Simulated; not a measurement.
## Pd, bcc: geometry optimisation

Computed with an electronic-structure code, DFT, RPBE, plane waves (420 eV) with PAW, scalar-relativistic. The PAW files were generated under PBE, with cores re-solved for the functional.

k-point mesh 14×14×14, Fermi-Dirac smearing 0.1 eV, no spin polarisation. Cell and atoms relax.

Starting structure:

```cif
data_structure
_symmetry_space_group_name_H-M 'P 1'
_symmetry_Int_Tables_number 1
_cell_length_a 2.6737
_cell_length_b 2.6737
_cell_length_c 2.6737
_cell_angle_alpha 109.471
_cell_angle_beta 109.471
_cell_angle_gamma 109.471
_cell_volume 14.71
loop_
_atom_site_label
_atom_site_type_symbol
_atom_site_fract_x
_atom_site_fract_y
_atom_site_fract_z
_atom_site_occupancy
Pd1 Pd 0.00000 0.00000 0.00000 1
```

Task: What cell does the relaxation end in?

Result: Im-3m with a = 3.171 Å; 15.94 Å³ per atom against 14.71 at the start (8.3 %).

Task: How much energy does the relaxation gain?

Result: 49.9 meV per atom.

The RPBE relaxation behind this took 2.7 s on 2 threads of Intel Xeon Platinum 8488C (Sapphire Rapids). The host was shared with other jobs. The program was a development build.
